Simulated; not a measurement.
Method: DFT PBE, scalar-relativistic, plane waves, PAW. Several structures of Sn₂GeTe₄ were relaxed, and the powder pattern of one of them was computed from 10° to 70° in 2θ (λ = 1.5406 Å; lines under 1 % are left out).

Cu Kα1 powder pattern (kinematic, no thermal factors).
```
2θ (°)  relative intensity
 11.81                   3
 17.76                  11
 23.75                   7
 24.68                   2
 25.40                  68
 27.44                  29
 30.57                 100
 34.52                  98
 35.96                   6
 39.08                   8
 42.22                   4
 43.45                  69
 44.10                   1
 47.29                   5
 48.61                   6
 49.52                  37
 50.12                   5
 51.00                  10
 52.16                   5
 54.06                  20
 56.64                  23
 57.63                  10
 59.85                   2
 61.32                   2
 61.92                   3
 62.19                   7
 67.22                  13
 67.96                  14
 69.19                   8
```

Problem. Which structure gives it?
A.

```cif
data_structure
_symmetry_space_group_name_H-M 'I-42m'
_symmetry_Int_Tables_number 121
_cell_length_a 7.5671
_cell_length_b 7.5671
_cell_length_c 8.5231
_cell_angle_alpha 90.000
_cell_angle_beta 90.000
_cell_angle_gamma 90.000
_cell_volume 488.05
loop_
_atom_site_label
_atom_site_type_symbol
_atom_site_symmetry_multiplicity
_atom_site_Wyckoff_symbol
_atom_site_fract_x
_atom_site_fract_y
_atom_site_fract_z
_atom_site_occupancy
Sn1 Sn 4 c 0.50000 0.00000 0.00000 1
Ge1 Ge 2 a 0.00000 0.00000 0.00000 1
Te1 Te 8 i 0.20533 0.20533 0.17940 1
```

B.

```cif
data_structure
_symmetry_space_group_name_H-M 'R-3m:H'
_symmetry_Int_Tables_number 166
_cell_length_a 4.2647
_cell_length_b 4.2647
_cell_length_c 41.8763
_cell_angle_alpha 90.000
_cell_angle_beta 90.000
_cell_angle_gamma 120.000
_cell_volume 659.59
loop_
_atom_site_label
_atom_site_type_symbol
_atom_site_symmetry_multiplicity
_atom_site_Wyckoff_symbol
_atom_site_fract_x
_atom_site_fract_y
_atom_site_fract_z
_atom_site_occupancy
Sn1 Sn 6 c 0.33333 0.66667 0.08986 1
Ge1 Ge 3 a 0.00000 0.00000 0.00000 1
Te1 Te 6 c 0.00000 0.00000 0.12996 1
Te2 Te 6 c 0.66667 0.33333 0.04022 1
```

C.

```cif
data_structure
_symmetry_space_group_name_H-M 'R3m:H'
_symmetry_Int_Tables_number 160
_cell_length_a 4.2584
_cell_length_b 4.2584
_cell_length_c 42.0660
_cell_angle_alpha 90.000
_cell_angle_beta 90.000
_cell_angle_gamma 120.000
_cell_volume 660.63
loop_
_atom_site_label
_atom_site_type_symbol
_atom_site_symmetry_multiplicity
_atom_site_Wyckoff_symbol
_atom_site_fract_x
_atom_site_fract_y
_atom_site_fract_z
_atom_site_occupancy
Sn1 Sn 3 a 0.33333 0.66667 0.24014 1
Sn2 Sn 3 a 0.00000 0.00000 0.00214 1
Ge1 Ge 3 a 0.33333 0.66667 0.09468 1
Te1 Te 3 a 0.66667 0.33333 0.20001 1
Te2 Te 3 a 0.00000 0.00000 0.12907 1
Te3 Te 3 a 0.00000 0.00000 0.28923 1
Te4 Te 3 a 0.66667 0.33333 0.04471 1
```

D.

```cif
data_structure
_symmetry_space_group_name_H-M 'P-3m1'
_symmetry_Int_Tables_number 164
_cell_length_a 4.1617
_cell_length_b 4.1617
_cell_length_c 14.9725
_cell_angle_alpha 90.000
_cell_angle_beta 90.000
_cell_angle_gamma 120.000
_cell_volume 224.58
loop_
_atom_site_label
_atom_site_type_symbol
_atom_site_symmetry_multiplicity
_atom_site_Wyckoff_symbol
_atom_site_fract_x
_atom_site_fract_y
_atom_site_fract_z
_atom_site_occupancy
Sn1 Sn 2 c 0.00000 0.00000 0.22374 1
Ge1 Ge 1 b 0.00000 0.00000 0.50000 1
Te1 Te 2 d 0.33333 0.66667 0.38903 1
Te2 Te 2 d 0.66667 0.33333 0.89184 1
```

Solution. D. Its strongest line, at 2θ = 30.57°, has d = λ/(2 sin θ) = 2.922 Å and is the (1 0 3) reflection of the conventional P-3m1 cell with a = 4.162 Å, c = 14.973 Å. The others have their strongest lines at 31.6° (A); 28.4° (B); 28.4° (C).

The cells needn't be stable.
